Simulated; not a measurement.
In BaO (rock salt type) the Ba atom of the primitive cell, with all its periodic images, is moved by 0.06 Å along [111].

```xyz
2
Lattice="0.0000 2.7950 2.7950 2.7950 0.0000 2.7950 2.7950 2.7950 0.0000" Properties=species:S:1:pos:R:3 pbc="T T T"
Ba    0.0346    0.0346    0.0346
O     2.7950    2.7950    2.7950
```

The calculation used a development build, HSE06, plane waves, JTH PAW datasets.

Cutoff 1380 eV; exchange singularity: regularized; k-mesh 4×4×4 Γ-centred; Fermi–Dirac smearing of 0.05 eV; no spin polarisation; no spin–orbit coupling.

(1) What force results?

Answers

(1) The force on it along the displacement is -0.0310 eV/Å, a force constant of 0.52 eV/Å².

```csv
atom,Fx (eV/Å),Fy (eV/Å),Fz (eV/Å)
Ba1,-0.0179,-0.0179,-0.0179
O2,0.0179,0.0179,0.0179
```

The k-mesh is modest, so these values aren't fully converged in k. Potentials made with PBE were used with another functional.
